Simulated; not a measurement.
## Order or clustering in the alloy of InAs and InSb, share of InSb 0.625

Calculated with an electronic-structure code (density functional theory, PAW, plane waves); no spin–orbit coupling unless a column names it. Zincblende supercells of 64 atoms, In32As12Sb20, each with another arrangement on the 32 mixed sites. Volume and atoms (shape held) were relaxed with PBEsol at the single k point (¼, ¼, ¼) without its symmetry partners; r²SCAN is a single point at the single k point (¼, ¼, ¼) without its symmetry partners. A random alloy has 0.469 of its neighbour pairs on the mixed sites unlike.

```csv
cell,made as,"unlike share, first neighbours",second neighbours
A,random,0.490,0.458
B,unlike neighbours preferred,0.583,0.417
C,random,0.438,0.458
D,clustered,0.365,0.375
E,quasirandom,0.469,0.500
```

Problem. Which arrangement is likely lowest, and does the alloy prefer like or unlike neighbours?

Solution. PBEsol: C; r²SCAN: C.

| cell | PBEsol (meV per atom above the lowest) | r²SCAN (meV per atom above the lowest) | volume per atom (Å³) |
| --- | --- | --- | --- |
| A | 0.7 | 0.8 | 32.09 |
| B | 0.8 | 1.0 | 32.10 |
| C | 0.0 | 0.0 | 32.08 |
| D | 2.0 | 2.1 | 32.08 |
| E | 0.4 | 0.5 | 32.08 |

By PBEsol the spread is 0.13 eV for the cell, 11 meV per atom of the rarer kind; kT is 26 meV at 300 K and 86 meV at 1000 K. No preference is resolved: the spread is small.

One sample of each arrangement in one small cell. Such cells bear on short-range order within one coherent crystal, not on whether the alloy separates into two; ordered cells could also gain by a change of shape or angles that was held.

Cost: 10 timed runs behind this (inputs of 64 atoms) took 6.2 to 7.8 s of wall time each (median 7 s), on one NVIDIA GB200 GPU, with 8 threads of Arm Neoverse V2. Launch command: `dft run in.yaml --threads 8 --pin off --max-ram 118750MiB --runs-dir r --events-out ev --progress --plain --backend cuda --devices 0, --max-vram 170GiB`. The hosts were shared with other jobs. The program was a development build.
